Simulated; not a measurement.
Input and command of a calculation (plane waves; scalar-relativistic PAW potentials unless the input names others):

```yaml
crystal:
  lattice:
    - [6.0718380183, 0.0, 0.0]
    - [-3.0359190091, 5.2583659715, 0.0]
    - [0.0, 0.0, 4.8945315468]
  atoms:
    - { symbol: Li, position: [0.8286140176, 0.6572280352, 0.25] }
    - { symbol: Li, position: [0.1713859824, 0.8286140176, 0.75] }
    - { symbol: Li, position: [0.3427719648, 0.1713859824, 0.25] }
    - { symbol: Li, position: [0.1713859824, 0.3427719648, 0.75] }
    - { symbol: Li, position: [0.8286140176, 0.1713859824, 0.25] }
    - { symbol: Li, position: [0.6572280352, 0.8286140176, 0.75] }
    - { symbol: Pb, position: [0.3333333333, 0.6666666667, 0.25] }
    - { symbol: Pb, position: [0.6666666667, 0.3333333333, 0.75] }
basis:
  ecutwfc: 420
  ecutrho_ratio: 4
kpoints:
  mp_grid: { grid: [3, 3, 4] }
hamiltonian:
  xc: pbe
scf:
  occupations: { method: gaussian, width: 0.1 }
output:
  forces: true
  eigenvalues: true
  stress: true
```

```bash
dft run input.yaml --threads 1 --pin off --max-ram 2560MiB --backend cpu --events-out ev --progress --plain --runs-dir out
```

Abridged log:
```
Basis set: ecut = 420 eV, 3011 PW (Γ), exchange–correlation on 90×90×72 points (8 copies of the dense FFT grid, shifted against one another)
Bands: 31, of which v1, the nominal top of the filled ones, is band 23 counted from 1 (22 counted from 0)
Symmetry: 24 space group operations
k-points: 9 of 36
SCF iter   1: F=—  HF=-25043.127913 eV  |F-HF|=—  |Δ(HF+E_count)|=         —  Δρ=1.17e-3  dr2=5.51e-3  ethr=1.77e-3  ⟨swp⟩=9.4  Hψ=1566  notcnv=0  defer=2
SCF iter   2: F=—  HF=-25043.123315 eV  |F-HF|=—  |Δ(HF+E_count)|=   4.60e-3  Δρ=5.94e-4  dr2=6.96e-4  ethr=1.20e-5  ⟨swp⟩=2.2  Hψ=483  notcnv=0  defer=5
SCF iter   3: F=—  HF=-25043.123226 eV  |F-HF|=—  |Δ(HF+E_count)|=   8.96e-5  Δρ=2.36e-4  dr2=1.26e-4  ethr=1.51e-6  ⟨swp⟩=2.2  Hψ=415  notcnv=0
automatic band count: iteration 3 solves 30 bands in place of 31: the levels show a gap, and the empty bands left out lie too high to hold charge; the band table lists the bands solved (type scf.n_extra_bands for more)
SCF iter   4: F=—  HF=-25043.123230 eV  |F-HF|=—  |Δ(HF+E_count)|=   3.85e-6  Δρ=5.48e-5  dr2=4.88e-6  ethr=2.74e-7  ⟨swp⟩=2.1  Hψ=324  notcnv=0
SCF iter   5: F=—  HF=-25043.123286 eV  |F-HF|=—  |Δ(HF+E_count)|=   5.63e-5  Δρ=8.32e-6  dr2=1.34e-7  ethr=1.06e-8  ⟨swp⟩=2.0  Hψ=412  notcnv=0
SCF iter   6: F=-25043.123286 eV  HF=-25043.123286 eV  |F-HF|=3.38e-9  |Δ(HF+E_count)|=   5.11e-9  Δρ=1.22e-6  dr2=3.37e-9  ethr=2.17e-10  ⟨swp⟩=8.2  Hψ=1119  notcnv=0
SCF 1 converged in 6 iterations: F = -25043.123286 eV  dr2 = 3.37e-9
SCF converged after 6 iterations
Free energy (F): -25043.123286 eV
Harris-Foulkes:  -25043.123286 eV  (|F-HF|=3.38e-9)
Internal energy: -25043.099056 eV  (E = F + TS)
E sigma→0 (E₀):  -25043.111171 eV
Entropy (-TS):   -0.024230 eV (-3.029 meV/atom)
Fermi energy:    5.207711 eV
--- Forces (eV/Å), atoms counted from 1 ---
  atom   1  Li     0.00000000     0.02658747     0.00000000
  atom   2  Li    -0.02302542     0.01329373     0.00000000
  atom   3  Li    -0.02302542    -0.01329373     0.00000000
  atom   4  Li     0.00000000    -0.02658747     0.00000000
  atom   5  Li     0.02302542    -0.01329373     0.00000000
  atom   6  Li     0.02302542     0.01329373     0.00000000
  atom   7  Pb     0.00000000     0.00000000     0.00000000
  atom   8  Pb     0.00000000     0.00000000     0.00000000
--- Stress (GPa, compression-positive) ---
       -0.341382       0.000000       0.000000
        0.000000      -0.341382       0.000000
        0.000000       0.000000       1.483718
  P = ⅓ Tr σ = 0.2670 GPa (2.670 kbar)
```

Apart from outputs, empty bands and the relaxation, which only the reference makes, the input differs from a reference run on usual settings in basis.ecutrho_ratio: not typed → 4; kpoints.mp_grid.grid: [6, 6, 8] → [3, 3, 4]. The reference, at the same geometry, ended its own course with pressure 0.00 GPa, largest force 0.000 eV/Å, no gap on the mesh. This run converged in 6 SCF iterations with an energy at zero smearing 8.78 meV/atom above the reference's, pressure 0.27 GPa, largest force 0.027 eV/Å, no gap on the mesh. Its k mesh is looser than usual, and the result moved.

The run took 3.8 s on 1 thread of Arm Neoverse V1, with other jobs on the host, peak memory 0.38 GiB.